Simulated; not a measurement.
The elements of this relaxed trial crystal are hidden behind letters.

```
lattice vectors (Å)
   4.8744    0.0000    0.0000
   0.0000    4.8744    0.0000
   0.0000    0.0000    4.8744
fractional positions
X 0.5000 0.0000 0.5000
X 0.5000 0.5000 0.0000
X 0.0000 0.5000 0.5000
Z 0.0000 0.0000 0.0000
Q 0.5000 0.5000 0.5000
```

Theory: DFT PBE, scalar-relativistic, plane waves, PAW. Settings of the last relaxation (5-atom cell): 420 eV, 8×8×8 k points, Gaussian smearing of 0.10 eV, no spin polarisation.

| Quantity | Value |
| --- | --- |
| Space group | Pm-3m (No. 221) |
| Conventional cell | a = 4.874 Å |
| Volume per atom | 23.16 Å³ |
| Density | 4.92 g/cm³ |
| Formation energy | −1.55 eV/atom |
| Gap on the 8×8×8 mesh of the 5-atom cell | 0 eV (the bands meet within 0.015 eV) |

Energies are uncorrected and count from the elements' standard states at the same level.

Q: X is an s-block element of period 4, Z is a p-block element of period 6 and Q is a p-block element of period 2. Which elements are they?

A: X = Ca, Z = Pb, Q = O, so the formula is Ca3PbO, here in the antiperovskite type. Density times volume gives a mean mass of 4.92 × 23.16/1.6605 = 68.6 u per atom, and this set has 68.7 u. Around Ca lie 2 O at 2.44 Å, 4 Pb at 3.45 Å and 8 Ca at 3.45 Å; around Pb lie 12 Ca at 3.45 Å; around O lie 6 Ca at 2.44 Å. Other sets within the hints have nearly the same mass, so mass alone doesn't settle it; this one was computed.

These runs have no spin–orbit coupling, which can matter for Pb. The zero gap may come from the functional, which often closes small gaps, or the cell may be a true semimetal. Symmetry constrained the relaxation, so the result can be a saddle point.

Wall-clock times with 5 atoms in the input, where recorded: PBE single point, 12 s; PBE cell relaxation (3 runs), 30 to 44 s each. They ran on one thread of Arm Neoverse N1. Launch command: `dft run input.yaml --threads 1 --pin off --max-ram 2560MiB --backend cpu --events-out ev --progress --plain --runs-dir out`. The times give a sense of scale, and aren't a controlled comparison. The hosts were shared with other jobs. The program was a development build.
